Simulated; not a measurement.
**InP: pressure up to the limit of the methods**

One table from this session's results is given with a row withheld; the runs are named, their logs left out.

Method: DFT r²SCAN, with the methods named in each step.

### The starting structure

Symmetry: F-43m, No. 216, cubic system. The conventional cell has a = 5.907 Å, b = 5.907 Å, c = 5.907 Å, α = 90.00°, β = 90.00°, γ = 90.00°. In (site symmetry -43m) has 4 P at 2.56 Å in its first shell of neighbours. P (site symmetry -43m) has 4 In at 2.56 Å in its first shell of neighbours.

Coordinates:

```
CELL_PARAMETERS angstrom
0.00000 2.95363 2.95363
2.95363 0.00000 2.95363
2.95363 2.95363 0.00000
ATOMIC_POSITIONS crystal
In 0.00000 0.00000 0.00000
P 0.25000 0.25000 0.25000
```

Whether this phase is the stable one at these pressures isn't tested.

Atoms are numbered in the order of the input: In1, P2.

The first run:

The input, input.yaml:

```yaml
crystal:
  lattice:
    - [0.0, 2.9536339917, 2.9536339917]
    - [2.9536339917, 0.0, 2.9536339917]
    - [2.9536339917, 2.9536339917, 0.0]
  atoms:
    - { symbol: In, position: [0.0, 0.0, 0.0] }
    - { symbol: P, position: [0.25, 0.25, 0.25] }
kpoints:
  mp_grid: { grid: [12, 12, 12] }
  band_path:
    path:
      - [0.0, 0.0, 0.0]
      - [-0.5, -0.5, 0.0]
      - [-0.375, -0.375, 0.25]
      - [-0.375, 0.0, 0.375]
      - [0.0, 0.0, 0.0]
      - [0.0, 0.0, 0.5]
      - [-0.5, -0.25, 0.25]
      - [-0.5, -0.5, 0.0]
    npoints: 14
scf:
  occupations: { method: fermi_dirac, width: 0.08 }
hamiltonian:
  xc: r2scan
  pseudopotentials: { kind: all_electron, lapw: { basis_error: 0.001 } }
output:
  forces: true
  stress: true
  eigenvalues: true
  populations: true
  dos: { projected: true, de: 0.2, e_range: [-14, 8] }
```

On the command line:

```bash
dft run input.yaml --threads 1 --pin off --max-ram 2048MiB --backend cpu --events-out ev --progress --plain --runs-dir out
```

Among the steps run: The reference volume, LAPW; Volume scaled by 1, crystal datasets; Volume scaled by 0.94, LAPW; Volume scaled by 0.88, LAPW; Volume scaled by 0.88, crystal datasets; Volume scaled by 0.8, LAPW; Volume scaled by 0.72, LAPW; Volume scaled by 0.64, LAPW; Volume scaled by 0.55, LAPW; Volume scaled by 0.55, crystal datasets.

One table of the session follows, with a row left open; its other results are not shown here.

 The rows PAW, 0.55 and PAW (core large), 0.55 agree to the last digit and may rest on the same set-up.

| method | volume over the first | volume (Å³/atom) | pressure (GPa) | gap on the k mesh (eV) |
| --- | --- | --- | --- | --- |
| LAPW | 1 | 25.767 | -0.01 | 1.03 |
| LAPW | 0.94 | 24.221 | 4.84 | 1.39 |
| LAPW | 0.88 | 22.675 | 11.60 | 1.76 |
| LAPW | 0.8 | 20.614 | 24.98 | 1.61 |
| LAPW | 0.72 | 18.553 | 46.17 | 1.34 |
| LAPW | 0.64 | 16.491 | 80.59 | 0.99 |
| LAPW | 0.55 | 14.172 | 148.38 | 0.48 |
| PAW | 1 | 25.767 | -0.01 | 1.03 |
| PAW | 0.94 | 24.221 | 4.85 | 1.39 |
| PAW | 0.88 | 22.675 | 11.62 | 1.76 |
| PAW | 0.8 | 20.614 | 25.02 | 1.61 |
| PAW | 0.72 | 18.553 | 46.26 | 1.33 |
| PAW | 0.64 | 16.491 | 80.78 | 0.98 |
| PAW | 0.55 | 14.172 | 148.73 | 0.48 |
| PAW (core large) | 0.55 | 14.172 | 148.73 | 0.48 |
| crystal datasets | 1 | ? | ? | ? |
| crystal datasets | 0.88 | 22.675 | 11.60 | 1.76 |
| crystal datasets | 0.55 | 14.172 | 148.38 | 0.48 |

Q: Estimate the row for crystal datasets, 1 from the others.

The run gave: volume (Å³/atom): 25.767; pressure (GPa): -0.02; gap on the k mesh (eV): 1.03.

Limits of these values: Rows by PAW come from runs of the same series that aren't printed here. Warnings in the runs' records: crystal datasets made, datasets by core.

Cost: 19 timed runs behind this (inputs of 2 atoms) took 10 to 50 s of wall time each (median 21 s), on one thread of Arm Neoverse V1. The hosts were shared, and the program was a development build.
